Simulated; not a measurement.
# MnSi across functionals

```xyz
2
Lattice="0.0000 2.4225 2.4225 2.4225 0.0000 2.4225 2.4225 2.4225 0.0000" Properties=species:S:1:pos:R:3 pbc="T T T"
Mn    0.0000    0.0000    0.0000
Si    2.4225    2.4225    2.4225
```

Atom numbers follow the list: Mn1, Si2.

Conventional cell: a = 4.845 Å, b = 4.845 Å, c = 4.845 Å, α = 90.00°, β = 90.00°, γ = 90.00°. Around Mn (atom 1) lie 6 Si at 2.42 Å. Around Si (atom 2) lie 6 Mn at 2.42 Å.

The cell was built from the rocksalt type and relaxed in the same program, and has space group Fm-3m; it needn't be a known or the stable phase.

The magnetic state is the one reached from the start moments; no search over orders was made, so it needn't be the ground state.

One fixed cell is solved with several functionals by all-electron LAPW, scalar-relativistically. A positive pressure means that the functional wants a larger cell.

Numerical set-up: a Γ-centred 15×15×15 k mesh, Fermi–Dirac smearing of 0.05 eV, basis error target 1 meV/atom, spin-polarised from start moments Mn1 4 μB.

```json
{"setting": "PBE", "P (GPa)": "0.05", "spin moment on Mn1 (μB)": "2.62", "lowest spin-up level at Γ above −25 eV, from the valence-band top or, without a gap, the Fermi level (eV)": "-11.61"}
{"setting": "LDA", "P (GPa)": "?", "spin moment on Mn1 (μB)": "2.43", "lowest spin-up level at Γ above −25 eV, from the valence-band top or, without a gap, the Fermi level (eV)": "-11.52"}
{"setting": "PBEsol", "P (GPa)": "-5.14", "spin moment on Mn1 (μB)": "2.58", "lowest spin-up level at Γ above −25 eV, from the valence-band top or, without a gap, the Fermi level (eV)": "-11.60"}
{"setting": "r²SCAN", "P (GPa)": "5.86", "spin moment on Mn1 (μB)": "?", "lowest spin-up level at Γ above −25 eV, from the valence-band top or, without a gap, the Fermi level (eV)": "-12.20"}
```

(1) What belongs in the row "r²SCAN", column "spin moment on Mn1 (μB)"?

(2) Fill in "P (GPa)" for the row "LDA".

## Answers

(1) 3.15.

(2) -10.54.

Time and hardware: 4 timed runs behind this (inputs of 2 atoms) took 34 to 59 s of wall time each, on one thread (processor not recorded). The program was a development build.
